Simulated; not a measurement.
Level of theory: DFT PBE, scalar-relativistic, plane waves, PAW. Settings: cutoff 420 eV, Γ-centred meshes spaced at most about 0.3 Å⁻¹, and about 0.25 Å⁻¹ or finer for metals (2π included), Gaussian smearing. Spin is collinear.

These are static total energies at zero pressure.

Compare these two cells of Mn2Cu3, each relaxed at this level.

A. (opposed moments near 3.4 μB on the magnetic atoms; signs in the order of the file + 0 0 0 −)

```
CELL_PARAMETERS angstrom
-1.35710 1.35710 8.71795
1.35710 -1.35710 8.71795
1.35710 1.35710 -8.71795
ATOMIC_POSITIONS crystal
Mn 0.10178 0.10178 0.00000
Cu 0.29813 0.29813 0.00000
Cu 0.70187 0.70187 0.00000
Cu 0.50000 0.50000 0.00000
Mn 0.89822 0.89822 0.00000
```

B. (opposed moments near 3.4 μB on the magnetic atoms; signs in the order of the file + 0 0 0 −)

```
CELL_PARAMETERS angstrom
2.08824 1.20564 4.20442
-2.08824 1.20564 4.20442
0.00000 -2.41129 4.20442
ATOMIC_POSITIONS crystal
Mn 0.10082 0.10082 0.10082
Cu 0.50000 0.50000 0.50000
Cu 0.30572 0.30572 0.30572
Cu 0.69428 0.69428 0.69428
Mn 0.89918 0.89918 0.89918
```

Question: Which is lower in energy, and by how much?

Answer: B is lower, by 51 meV/atom. A has Mn and Cu ordered on fcc sites, space group I4/mmm (No. 139), 12.8 Å³/atom and no gap on its mesh; B has Mn and Cu ordered on bcc sites, space group R-3m (No. 166), 12.7 Å³/atom and no gap. Counting all near atoms (those within 1.25 times the shortest distance at each site; a plus sign parts nearer from farther groups), A has Mn 12, Cu 12 and B has Mn 8+6, Cu 8+6. Even the lower one lies +0.14 eV/atom against the reference forms of the elements (uncorrected), so neither is stable at this level. Both come from invented guesses.

The magnetic state reached may not be the lowest. Cells relaxed within their symmetry can be saddle points. Some candidate types were left out of the draw beforehand, so a known form may be missing.
